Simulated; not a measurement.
The calculation used DFT PBE, scalar-relativistic, plane waves, PAW. All cells share a 420 eV cutoff and Γ-centred k meshes spaced at most about 0.3 Å⁻¹ (2π included). No spin polarisation.

All energies are static (0 K, no zero-point motion).

Two relaxed structures of Cd4Se3S:

A.

```yaml
crystal:
  lattice:
    - [-3.06429, 3.06429, 6.12526]
    - [3.06429, -3.06429, 6.12526]
    - [3.06429, 3.06429, -6.12526]
  atoms:
    - { symbol: Cd, position: [0.12061, 0.12061, 0.48522] }
    - { symbol: Cd, position: [0.87939, 0.36461, 0.00000] }
    - { symbol: Cd, position: [0.63539, 0.63539, 0.51478] }
    - { symbol: Cd, position: [0.36461, 0.87939, 0.00000] }
    - { symbol: Se, position: [0.50000, 0.50000, 0.00000] }
    - { symbol: Se, position: [0.25000, 0.75000, 0.50000] }
    - { symbol: Se, position: [0.75000, 0.25000, 0.50000] }
    - { symbol: S, position: [0.00000, 0.00000, 0.00000] }
```

B.

```yaml
crystal:
  lattice:
    - [4.33651, 0.00000, 0.00000]
    - [0.00000, 4.33651, 0.00000]
    - [0.00000, 0.00000, 12.23262]
  atoms:
    - { symbol: Cd, position: [0.50000, 0.00000, 0.88435] }
    - { symbol: Cd, position: [0.00000, 0.50000, 0.11565] }
    - { symbol: Cd, position: [0.50000, 0.00000, 0.37166] }
    - { symbol: Cd, position: [0.00000, 0.50000, 0.62834] }
    - { symbol: Se, position: [0.50000, 0.50000, 0.24357] }
    - { symbol: Se, position: [0.00000, 0.00000, 0.50000] }
    - { symbol: Se, position: [0.50000, 0.50000, 0.75643] }
    - { symbol: S, position: [0.00000, 0.00000, 0.00000] }
```

Question: Which placement of the atoms is lower in energy, and by how much?

Answer: They are level within the accuracy (1 meV/atom apart, with A the lower in these runs). The two share one framework of sites and differ in which element sits where. A has Se and S ordered on zinc blende sites, space group I-42m (No. 121), 28.8 Å³/atom and a gap of 0.61 eV on its mesh; B has Se and S ordered on zinc blende sites, space group P-4m2 (No. 115), 28.8 Å³/atom and a gap of 0.59 eV. Counting S or Se atoms around Cd (for each partner element, those within 1.25 times its shortest distance or 1.15 times the sum of covalent radii, where it is the nearest in units of that sum or under 1.3), A and B both have Cd 4. In A, Cd is surrounded by 1 S at 2.58 Å and 3 Se at 2.68–2.69 Å; around Se on a site of symmetry -42m lie 4 Cd at 2.69 Å; S has 4 Cd at 2.58 Å; 1 more site not described. In B, around Cd on its first site lie 2 S at 2.59 Å and 2 Se at 2.67 Å; Se on a site of symmetry 2mm has 4 Cd at 2.67–2.68 Å; around S lie 4 Cd at 2.59 Å; 2 more sites not described. Both come from invented guesses.

Kohn–Sham gaps at this level usually fall short of measured ones. Cells relaxed within their symmetry can be saddle points.
